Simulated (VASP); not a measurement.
Runs of VASP 6.6.1 on PrS. Symmetry: Pm-3m, No. 221, cubic system. Conventional cell: a = 3.403 Å, b = 3.403 Å, c = 3.403 Å, α = 90.00°, β = 90.00°, γ = 90.00°. Pr (site symmetry m-3m) is surrounded by 8 S at 2.95 Å. S (site symmetry m-3m) is surrounded by 8 Pr at 2.95 Å. The cell comes from a database or a generator and needn't be the stable form of this composition.

```tsv
spin	gap on the mesh (eV)	pressure (GPa)	moment (μB)
collinear, antiferromagnetic start	none	9.0	0.00
collinear, ferrimagnetic start	none	9.0	(a)
collinear, random start	none	9.0	0.00
collinear, ferromagnetic start	none	9.1	5.60
off	none	4.0	-
```

Alike in all rows: task single point; level PBE; potentials or basis VASP PAW PBE potentials, release 64 (Pr, S); cell as given; k mesh 5 × 5 × 5; cutoff (eV) 520; smearing fermi-dirac 0.05 eV.

Question: Estimate the missing entries.

Answer: (a) 5.59.

Caveats: without U or exact exchange the f levels are misplaced, which can close gaps and shift moments and volumes; the magnetic or orbital state may not be the lowest (some runs); spin-orbit coupling is left out, which moves the levels of the heavy elements (some runs).

A k mesh can miss the band edges, and the runs leave out spin-orbit coupling on Pr.

A gap of «none» marks a metal or a gap under the smearing width.

Run times: 5 timed runs behind this (PBE single point; inputs of 4 atoms) needed 2.4 to 14 min of wall time each (median 3.5 min), on one MPI rank of AMD EPYC 7R13 (Zen 3). Launch command: `mpirun -np 1 vasp_std > vasp.out`. The hosts were shared with other jobs.
